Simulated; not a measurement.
Cu Kα1 powder pattern (kinematic, no thermal factors).
```csv
2θ (°),relative intensity,assignment
21.36,100,1 1 1
35.23,2,2 2 0
41.56,17,3 1 1
43.51,31,2 2 2
50.67,9,4 0 0
55.59,14,3 3 1
67.55,3,5 1 1
74.48,8,4 4 0
78.53,8,5 3 1
```

The pattern is computed from a structure relaxed with DFT PBE, scalar-relativistic, plane waves, PAW. No spin polarisation. Its elements are Be, F.

Give the structure.

BeF2.
Space group Fd-3m:1 (No. 227). a = 7.200 Å, b = 7.200 Å, c = 7.200 Å, α = 90.00°, β = 90.00°, γ = 90.00°
| atom | site | symmetry | x | y | z |
| --- | --- | --- | --- | --- | --- |
| Be | 8b | -43m | 0.0000 | 0.0000 | 0.5000 |
| F | 16d | .-3m | 0.1250 | 0.8750 | 0.3750 |

A pattern alone doesn't exclude other cells with like lines; this is the one computed.

The cell was found from a structure generator's guess, not taken from experiment.

Wall times with 6 atoms in the input, where recorded: PBE cell relaxation, 8.4 s; PBE single point, 45 s. They ran on one thread of Arm Neoverse V1. This isn't a like-for-like benchmark. The hosts were shared, and the program was a development build.
